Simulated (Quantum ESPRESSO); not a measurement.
**NbW: phonons with PBE**

The system is NbW.

```
Nb W
1.0
     0.00000    2.67328    2.67328
     2.67328    0.00000    2.67328
     2.67328    2.67328    0.00000
Nb W
1 1
Cartesian
  0.0000 0.0000 0.0000
  2.6733 2.6733 2.6733
```

The cell was built by a generator and needn't be a form met in nature.

```yaml
Program: Quantum ESPRESSO 7.5
Task: phonons
Functional: PBE
Potentials_or_basis: SSSP 1.3 efficiency PBE
Cutoff: 748 eV
Density_cutoff: 5987 eV
k_mesh: 6 × 6 × 6
Occupations: cold, width 0.2 eV
Spin: no spin polarisation
Mixing_beta: 0.5
Most_SCF_iterations: 120
SCF_threshold: 4e-10 Ry
```

```json
{
 "Pressure after relaxing": "1.1 GPa",
 "Band gap on the k mesh": "none (metal or under the smearing width)",
 "Highest phonon frequency at Γ": "265 cm⁻¹"
}
```

Levels at points of the mesh, in eV from the Fermi level:
| k point | band 12 | band 13 | band 14 | band 15 | band 16 | band 17 |
| --- | --- | --- | --- | --- | --- | --- |
| (0.00, 0.00, 0.00) | -3.03 | -3.03 | -3.03 | 5.08 | 5.08 | 5.08 |
| (0.00, 0.00, -0.50) | -0.52 | -0.22 | -0.22 | 1.09 | 1.09 | 1.71 |
| (0.00, -0.50, -0.50) | -1.74 | 0.09 | 1.42 | 1.42 | 2.42 | 2.42 |

Phonon frequencies in cm⁻¹ (negative: imaginary):
| q point | frequencies |
| --- | --- |
| (0.000, 0.000, 0.000) | -2 -2 -2 265 265 265 |

Optical modes at Γ, degenerate ones joined:
| cm⁻¹ | components | symmetry | active in |
| --- | --- | --- | --- |
| 265 | 3 | T1u | IR |

Run time: 3.2 min on 1 thread of Intel(R) Xeon(R) 6975P-C (Granite Rapids), with other jobs on the host, peak memory 0.32 GiB.

Caveat: the k mesh is coarse; the mesh is thin for the phonons of a metal. The run has no spin-orbit coupling, so splittings on W are missing.
